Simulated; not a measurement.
InGaN2 as one 4-atom ordering (R3m) on the zincblende lattice: a one-shot G0W0 calculation in a plane-wave code (G0W0@PBE with 87 empty bands, a screening cutoff of 80 eV and an 8×8×8 mesh). The geometry is the r2SCAN minimum.

Input file:
```yaml
crystal:
  lattice:
    - [1.6771431276, 0.9682990362, 5.5235296955]
    - [-1.6771431276, 0.9682990362, 5.5235296955]
    - [0.0, -1.9365980723, 5.5235296955]
  atoms:
    - { symbol: Ga, position: [0.9989676313, -0.0010323687, -0.0010323687] }
    - { symbol: In, position: [0.499471809, 0.499471809, 0.499471809] }
    - { symbol: "N", position: [0.3684123772, 0.3684123772, 0.3684123772] }
    - { symbol: "N", position: [0.8831481825, 0.8831481825, 0.8831481825] }
kpoints:
  mp_grid: { grid: [8, 8, 8] }
hamiltonian:
  xc: pbe
scf:
  occupations: { method: fixed }
gw:
  n_empty_bands: 87
  ecut_chi: 80
  qp_bands: [v2, c2]
  qp_kpoints: band_edges
  screening: { model: contour_deformation }
```

Q: What wall time did it need on 1 × NVIDIA H100 80GB HBM3 with 2 threads of AMD EPYC 7R13 Processor (Zen 3), on a shared host, load about 4.1 per core, and how much host memory at the peak?

A: About 2.3 min, with a peak of 1.7 GiB.

Q: What does the program print?

A: Main lines of the log:
```
Pseudopotential: Ga, paw, valence charge 13, recommended cutoff 420 eV (normal)
Pseudopotential: In, paw, valence charge 13, recommended cutoff 420 eV (normal)
Pseudopotential: N, paw, valence charge 5, recommended cutoff 420 eV (normal)
Functional definition: PBE
Crystal: 4 atoms, lattice volume = 53.820 Å³
Basis set: ecut = 420 eV, 1075 PW (Γ)
Bands: 22, of which v1, the nominal top of the filled ones, is band 18 counted from 1 (17 counted from 0)
Symmetry: 6 space group operations
Space group: R3m (ITA 160)
k-points: 65 of 512 (time reversal used)
preconditioner: auto → none  [insulator: Δε(μ)=0.243 eV  ℏωp=30.4 eV]
Free energy (F): -10149.190604 eV
Fermi energy:    9.720269 eV
--- G₀W₀: contour deformation, 8 samples at zero and on the imaginary axis and 3 off it, 512 q-points, 87 empty bands' worth ---
    ik  band        ε_KS         Σx   Σc(E_QP)       V_xc       Z   E_QP_lin       E_QP  E_QP is
     0    17      9.7203   -22.8710     3.1942   -19.6713  0.6735     9.7148     9.7148  root
     0    18      9.7203   -22.8710     3.1942   -19.6713  0.6735     9.7148     9.7148  root
     0    19      9.9471   -12.3469    -2.6235   -15.3180  0.7097    10.3330    10.2946  root ?
     0    20     13.3772    -9.8907    -4.1913   -14.7444  0.7076    13.9644    14.0397  root ?
     1    17      9.3613   -22.6536     3.1248   -19.4806  0.6738     9.3127     9.3130  root
     1    18      9.4976   -22.6979     3.2899   -19.3671  0.6720     9.4565     9.4567  root
     1    19     11.2401   -13.5024    -2.3354   -16.4660  0.6959    11.7300    11.8683  root ?
     1    20     14.1227   -10.2034    -4.2710   -15.3019  0.6963    14.7976    14.9502  root ?
     4    17      7.5622   -21.0743     3.7178   -17.1491  0.6587     7.3323     7.3549  root
     4    18      8.2509   -21.5413     3.7120   -17.6517  0.6613     8.0613     8.0733  root
     4    19     13.9059    -9.0375    -4.3535   -13.8101  0.6956    14.3801    14.3251  root ?
     4    20     14.6814    -9.0028    -4.4183   -13.7930  0.6937    15.0968    15.0533  root ?
     5    17      9.3978   -22.6644     3.1352   -19.4842  0.6739     9.3526     9.3528  root
     5    18      9.5831   -22.7946     3.2601   -19.5067  0.6729     9.5552     9.5552  root
     5    19     11.2335   -13.1778    -2.4706   -16.2783  0.6970    11.7280    11.8633  root ?
     5    20     14.0797   -10.2031    -4.2604   -15.2762  0.6962    14.7480    14.8925  root ?
     6    17      8.8650   -22.1679     3.3959   -18.6536  0.6673     8.7431     8.7467  root
     6    18      9.2519   -22.4975     3.2775   -19.1519  0.6715     9.1829     9.1838  root
     6    19     12.2665   -12.0910    -3.3256   -16.0907  0.6896    12.8751    12.9407  root ?
     6    20     15.0018   -10.3369    -4.5376   -15.8264  0.6802    15.7605    15.9537  root ?
    11    17      8.8315   -22.1108     3.4018   -18.5854  0.6670     8.7038     8.7080  root
    11    18      9.4029   -22.7120     3.2439   -19.4210  0.6731     9.3555     9.3557  root
    11    19     12.1670   -12.1814    -3.2627   -16.1143  0.6905    12.7686    12.8372  root ?
    11    20     15.1227   -10.3213    -4.5853   -15.8758  0.6807    15.8992    16.0919  root ?
    12    17      9.0701   -22.4094     3.3020   -19.0203  0.6713     8.9816     8.9832  root
    12    18      9.2646   -22.5629     3.3851   -19.1065  0.6709     9.1923     9.1933  root
    12    19     12.3033   -11.2234    -3.5959   -15.4831  0.6965    12.8930    12.9672  root ?
    12    20     14.4893    -9.1207    -4.2868   -14.0350  0.6956    14.9823    15.1168  root ?
    17    17      8.7581   -22.0569     3.4123   -18.5296  0.6691     8.6399     8.6432  root
    17    18      8.9641   -22.2885     3.4765   -18.7090  0.6691     8.8586     8.8611  root
    17    19     12.7425    -9.9222    -4.0361   -14.3875  0.7054    13.2269    13.1717  root ?
    17    20     13.6316    -8.8638    -4.1730   -13.3576  0.7106    13.9853    13.9524  root
    20    17      8.6559   -21.9113     3.4513   -18.3417  0.6681     8.5342     8.5377  root
    20    18      8.8441   -22.1669     3.5085   -18.5449  0.6688     8.7275     8.7306  root
    20    19     12.5606    -8.6971    -3.9050   -12.8108  0.7166    12.7941    12.7693  root
    20    20     13.3017    -9.5538    -4.0586   -14.2434  0.7129    13.7987    13.9327  root ?
  […]
```
Iteration counts and the last digits belong to this one run.

The points are ik 0 = (0, 0, 0) (Γ), ik 1 = (0, 0, 1/8), ik 4 = (0, 0, -1/2), ik 5 = (0, 1/8, 1/8), ik 6 = (0, 1/8, 1/4), ik 11 = (0, 1/8, -1/8), ik 12 = (0, 1/4, 1/4), ik 17 = (0, 3/8, 3/8), ik 20 = (0, -1/2, -1/2), ik 21 = (1/8, 1/8, 1/8), ik 22 = (1/8, 1/8, 1/4), ik 27 = (1/8, 1/8, -1/8); band 18 is the last filled one.

A quasiparticle level at a band edge is marked as doubtful, so no gap is read from this run. The G0W0 figures hold for the stated bands, cutoff and mesh and aren't extrapolated.

Values at 0 K without nuclear motion; spin polarisation is off, and the phase may be a hypothetical one.

No spin-orbit coupling is included; it can move band edges with weight on the heavy atoms by tenths of an eV.

For so narrow a gap this mesh doesn't settle the screening, and the bands and cutoff are finite.

With a shallow d shell on the cation, G0W0 converges slowly in bands and cutoff, so these values are in doubt.
